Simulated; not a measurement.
The elements of this relaxed trial crystal are hidden behind letters.

```
lattice vectors (Å)
   3.2183    0.0000    0.0000
  -1.6091    2.7871    0.0000
   0.0000    0.0000   12.0328
fractional positions
X 0.0000 0.0000 0.5000
Z 0.3333 0.6667 0.1369
Z 0.6667 0.3333 0.8631
Z 0.0000 0.0000 0.2878
Z 0.0000 0.0000 0.7122
Z 0.0000 0.0000 0.0000
Q 0.3333 0.6667 0.6251
Q 0.6667 0.3333 0.3749
```

Computed with an electronic-structure code, DFT PBE, scalar-relativistic, plane waves, PAW. Settings of the last relaxation (8-atom cell): 420 eV, 12×12×4 k points, Gaussian smearing of 0.10 eV, no spin polarisation.

* Space group: P-3m1 (No. 164)
* Conventional cell: a = 3.218 Å, c = 12.033 Å
* Volume per atom: 13.49 Å³
* Density: 5.28 g/cm³
* Energy over the elements: +0.20 eV/atom
* Gap on the 12×12×4 mesh of the 8-atom cell: 0 eV (a metal)

Energies are uncorrected and count from the elements' standard states at the same level.

Problem. X is a d-block element of period 6, Z is a p-block element of period 3 and Q is a p-block element of period 2. Which elements are they?

Solution. X = Ta, Z = Si, Q = B, so the formula is TaSi5B2. Density times volume gives a mean mass of 5.28 × 13.49/1.6605 = 42.9 u per atom, and this set has 42.9 u. Ta has 6 B at 2.39 Å and 2 Si at 2.55 Å; Si on a site of symmetry 3m is surrounded by 6 Si at 2.48–2.60 Å; B has 3 Si at 2.13 Å and 3 Ta at 2.39 Å; 2 more sites not described. Other sets within the hints have nearly the same mass, so mass alone doesn't settle it; this one was computed.

These runs have no spin–orbit coupling, which can matter for Ta. The cell is a metal run without spin; a magnetic state may lie lower. A structure relaxed within its symmetry needn't be a true minimum. Another cell of the same search, in R3m, lies 53 meV/atom lower, so this cell isn't the stable form at this level.

Time and hardware: 4 of the runs behind this (inputs of 8 atoms; 1 unconverged or failed) lasted 14 s to 4.8 min of wall time each, on one thread of Intel Xeon Platinum 8488C (Sapphire Rapids). Launch command: `dft run input.yaml --threads 1 --pin off --max-ram 2560MiB --backend cpu --events-out ev --progress --plain --runs-dir out`. The hosts were shared with other jobs. The program was a development build.
